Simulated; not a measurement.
# BeS: from a guess to a relaxed structure

All numbers below come from DFT PBE, scalar-relativistic, plane waves, PAW. Cutoff 420 eV, Gaussian smearing, Γ-centred meshes. Cell and atoms relax first on a coarse mesh and then on a converged one. In between, the cell is made exact in the group found at 0.06 Å. The steps can't lower the symmetry of their start. No spin polarisation.

A trial structure of BeS was built thus: 4-connected net, two elements spread over the vertices (P1, No. 1). Its size is a rough estimate.

```yaml
crystal:
  lattice:
    - [3.33199, 0.00000, 0.00000]
    - [0.00000, 3.33199, 0.00000]
    - [0.00000, 0.00000, 5.33175]
  atoms:
    - { symbol: Be, position: [0.00000, 0.00000, 0.75000] }
    - { symbol: Be, position: [0.34332, 0.76318, 0.50000] }
    - { symbol: Be, position: [0.76318, 0.65668, 0.00000] }
    - { symbol: S, position: [0.00000, 0.00000, 0.25000] }
    - { symbol: S, position: [0.65668, 0.23682, 0.50000] }
    - { symbol: S, position: [0.23682, 0.34332, 0.00000] }
```

The zero of energy is the elements' standard structures at the same level; no fitted shifts are applied.

Problem. What does it relax into?

Solution. The symmetry goes from P1 (No. 1) to F-43m (No. 216), and the primitive cell from 6 to 2 atoms. The end has the zinc blende type. The volume per atom grows by 46.9 %, from 9.9 to 14.5 Å³. The shortest distance goes from 1.89 Å (Be–S) to 2.11 Å (Be–S). The energy falls by about 2.1 eV/atom (the start's value is from the coarse mesh). The end is written in a standard setting, so origin, axes and order of atoms can differ from the start's. Conventional cell: a = 4.876 Å. Be has 4 S at 2.11 Å; S has 4 Be at 2.11 Å.

```
Be S
1.0
     0.00000    2.43817    2.43817
     2.43817    0.00000    2.43817
     2.43817    2.43817    0.00000
Be S
1 1
Cartesian
  1.2191 1.2191 1.2191
  0.0000 0.0000 0.0000
```

Problem. How does it come out in energy, and is it a metal?

Solution.

* Formation energy: −1.070 eV/atom
* Gap on the 8×8×8 mesh of the 2-atom cell: 3.15 eV

It lies below the elements, which doesn't yet make it stable against other compounds or structures.

The last run used Gaussian smearing of 0.02 eV. Kohn–Sham gaps at this level usually fall short of measured ones. The reference form of S is held partly by dispersion forces, which this level lacks. A later test with randomly moved atoms came back to the same energy, though modes that don't fit the test's cell weren't probed. In all, the 4 runs took 3.2 min on 1 thread of Arm Neoverse V1, with other jobs on the host.
